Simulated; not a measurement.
**HfC2: from a guess to a relaxed structure**

Level of theory: DFT PBE, scalar-relativistic, plane waves, PAW. Cutoff 420 eV, Gaussian smearing, Γ-centred meshes. Cell and atoms relax first on a coarse mesh and then on a finer one. In between, the cell is made exact in the group found at 0.06 Å. In metals the finer mesh still leaves noise of several meV/atom or more. The steps can't lower the symmetry of their start. No spin polarisation.

Recipe of this trial structure of HfC2: random cell by space group and Wyckoff sites (Fm-3m, No. 225). Lengths were set from tabulated atomic sizes, so they are only a guess.

```xyz
3
Lattice="0.0000 3.0095 3.0095 3.0095 0.0000 3.0095 3.0095 3.0095 0.0000" Properties=species:S:1:pos:R:3 pbc="T T T"
Hf    3.0095    3.0095    3.0095
C     4.5142    4.5142    4.5142
C     1.5047    1.5047    1.5047
```

The zero of energy is the elements' standard structures at the same level; no fitted shifts are applied.

Problem. Where does the relaxation end?

Solution. The symmetry stays Fm-3m (No. 225). The end has the fluorite type. The volume per atom shrinks by 31.3 %, from 18.2 to 12.5 Å³. The shortest distance goes from 2.61 Å (Hf–C) to 2.30 Å (Hf–C). The energy falls by about 0.75 eV/atom (the start's value is from the coarse mesh). Conventional cell: a = 5.310 Å. Hf has 8 C at 2.30 Å; C has 4 Hf at 2.30 Å and 6 C at 2.66 Å.

```yaml
crystal:
  lattice:
    - [0.00000, 2.65524, 2.65524]
    - [2.65524, 0.00000, 2.65524]
    - [2.65524, 2.65524, 0.00000]
  atoms:
    - { symbol: Hf, position: [0.50000, 0.50000, 0.50000] }
    - { symbol: C, position: [0.75000, 0.75000, 0.75000] }
    - { symbol: C, position: [0.25000, 0.25000, 0.25000] }
```

Problem. Give its energy and gap.

Solution.

| Property | Result |
| --- | --- |
| Energy over the elements | +1.26 eV/atom |
| Gap on the 16×16×16 mesh of the 3-atom cell | 0 eV (a metal) |

The separate elements lie lower, so it is unstable against them.

The last run used Gaussian smearing of 0.10 eV. Spin–orbit coupling, which can matter for Hf, is left out. The reference form of C is held partly by dispersion forces, which this level lacks. A structure relaxed within its symmetry needn't be a true minimum. In all, the 3 runs took 85 s on 1 thread of Intel(R) Xeon(R) Processor @ 2.50GHz (Skylake/Cascade Lake), on a shared host. Another cell of HfC2 relaxed alike, in I4/mmm, lies 0.49 eV/atom lower, so this cell isn't the stable form at this level.
